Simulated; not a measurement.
Cu Kα1 powder pattern (kinematic, no thermal factors).
```json
{"2θ (°)": "12.73", "relative intensity": "19"}
{"2θ (°)": "18.57", "relative intensity": "4"}
{"2θ (°)": "22.58", "relative intensity": "100"}
{"2θ (°)": "25.61", "relative intensity": "6"}
{"2θ (°)": "31.82", "relative intensity": "37"}
{"2θ (°)": "32.45", "relative intensity": "44"}
{"2θ (°)": "34.99", "relative intensity": "10"}
{"2θ (°)": "39.90", "relative intensity": "22"}
{"2θ (°)": "41.80", "relative intensity": "10"}
{"2θ (°)": "43.38", "relative intensity": "20"}
{"2θ (°)": "46.09", "relative intensity": "13"}
{"2θ (°)": "52.34", "relative intensity": "20"}
{"2θ (°)": "52.64", "relative intensity": "2"}
{"2θ (°)": "55.21", "relative intensity": "10"}
{"2θ (°)": "56.30", "relative intensity": "3"}
{"2θ (°)": "57.50", "relative intensity": "13"}
{"2θ (°)": "57.90", "relative intensity": "8"}
{"2θ (°)": "59.54", "relative intensity": "2"}
{"2θ (°)": "63.21", "relative intensity": "8"}
{"2θ (°)": "64.33", "relative intensity": "3"}
{"2θ (°)": "65.52", "relative intensity": "11"}
{"2θ (°)": "66.51", "relative intensity": "2"}
{"2θ (°)": "67.31", "relative intensity": "1"}
{"2θ (°)": "67.96", "relative intensity": "5"}
{"2θ (°)": "69.47", "relative intensity": "1"}
{"2θ (°)": "70.51", "relative intensity": "2"}
{"2θ (°)": "72.62", "relative intensity": "8"}
{"2θ (°)": "73.92", "relative intensity": "2"}
{"2θ (°)": "75.97", "relative intensity": "3"}
{"2θ (°)": "76.73", "relative intensity": "5"}
{"2θ (°)": "77.00", "relative intensity": "6"}
{"2θ (°)": "79.78", "relative intensity": "1"}
{"2θ (°)": "81.81", "relative intensity": "3"}
{"2θ (°)": "82.05", "relative intensity": "4"}
{"2θ (°)": "84.14", "relative intensity": "6"}
{"2θ (°)": "86.06", "relative intensity": "2"}
{"2θ (°)": "86.36", "relative intensity": "3"}
{"2θ (°)": "88.78", "relative intensity": "2"}
```

The pattern is computed from a structure relaxed with DFT PBE, scalar-relativistic, plane waves, PAW. No spin polarisation. Its elements are Cs, Se.

Q: Give the structure.

A: Cs₂Se.
Space group P-3m1 (No. 164). a = 5.513 Å, b = 5.513 Å, c = 6.950 Å, α = 90.00°, β = 90.00°, γ = 120.00°
```json
{"atom": "Cs", "site": "2d", "symmetry": "3m.", "x": "0.3333", "y": "0.6667", "z": "0.2221"}
{"atom": "Se", "site": "1a", "symmetry": "-3m.", "x": "0.0000", "y": "0.0000", "z": "0.0000"}
```

A pattern alone doesn't exclude other cells with like lines; this is the one computed.

The cell was found from a structure generator's guess, not taken from experiment.

Wall time of the runs with 3 atoms in the input, where recorded: PBE cell relaxation, 3.6 s; PBE single point, 19 s. They ran on one thread of AMD EPYC 9R45 (Zen 5). Launch command: `dft run input.yaml --threads 1 --pin off --max-ram 2560MiB --backend cpu --events-out ev --progress --plain --runs-dir out`. The times give a sense of scale, and aren't a controlled comparison. The hosts were shared, and the program was a development build.
